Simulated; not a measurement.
Here is an unrelaxed guess for CdHg3S4.

```
Cd Hg S
1.0
    -2.92178    2.92178    5.84355
     2.92178   -2.92178    5.84355
     2.92178    2.92178   -5.84355
Cd Hg S
1 3 4
Direct
  0.00000 0.00000 0.00000
  0.50000 0.50000 0.00000
  0.25000 0.75000 0.50000
  0.75000 0.25000 0.50000
  0.62500 0.62500 0.50000
  0.12500 0.12500 0.50000
  0.87500 0.37500 0.00000
  0.37500 0.87500 0.00000
```

All numbers below come from an electronic-structure code, DFT PBE, scalar-relativistic, plane waves, PAW. Cutoff 420 eV; k points 4×4×4 on the computed 8-atom cell (Γ-centred); Gaussian smearing, width 0.10 eV; no spin polarisation.

Energies over the elements count from the elements' standard structures at the same level, with no fitted energy shifts. The references include crystalline Hg.

Q: Estimate its pressure, forces and energy as it stands.

A: The pressure is 4.0 GPa (the mean over three directions, positive in compression), the largest force is 0.16 eV/Å, and the energy is −0.26 eV/atom against the elements. The shortest distance is 2.53 Å.

Q: How much does it gain on relaxing, and where does it end?

A: Relaxing gains under 0.1 eV/atom (the start's value is from the coarse mesh, so the gain is rough) in 6 ionic steps and ends at −0.28 eV/atom on the finer mesh. The symmetry stays I-42m (No. 121). The volume per atom grows by 6.8 %, from 24.9 to 26.6 Å³. The shortest distance goes from 2.53 Å (Cd–S and Hg–S) to 2.57 Å (Cd–S). Conventional cell: a = 5.973 Å, c = 11.948 Å. Around Cd lie 4 S at 2.57 Å; Hg on a site of symmetry -42m has 4 S at 2.59 Å; around S lie 1 Cd at 2.57 Å and 3 Hg at 2.59 Å; 1 more site not described.

The last run used a 10×10×10 mesh for its 8-atom cell and Gaussian smearing of 0.10 eV. These runs have no spin–orbit coupling, which can matter for Hg. The reference form of S is held partly by dispersion forces, which this level lacks. The relaxation can't lower the symmetry of the start. A structure relaxed within its symmetry needn't be a true minimum.

Wall times with 8 atoms in the input, where recorded: PBE single point, 29 s; PBE cell relaxation (2 runs), 1.7 to 15 min each. They ran on one thread of Intel Xeon at 2.5 GHz (Skylake/Cascade Lake). Launch command: `dft run input.yaml --threads 1 --pin off --max-ram 2560MiB --backend cpu --events-out ev --progress --plain --runs-dir out`. The times give a sense of scale, and aren't a controlled comparison. The hosts were shared, so the times are rough. The program was a development build.
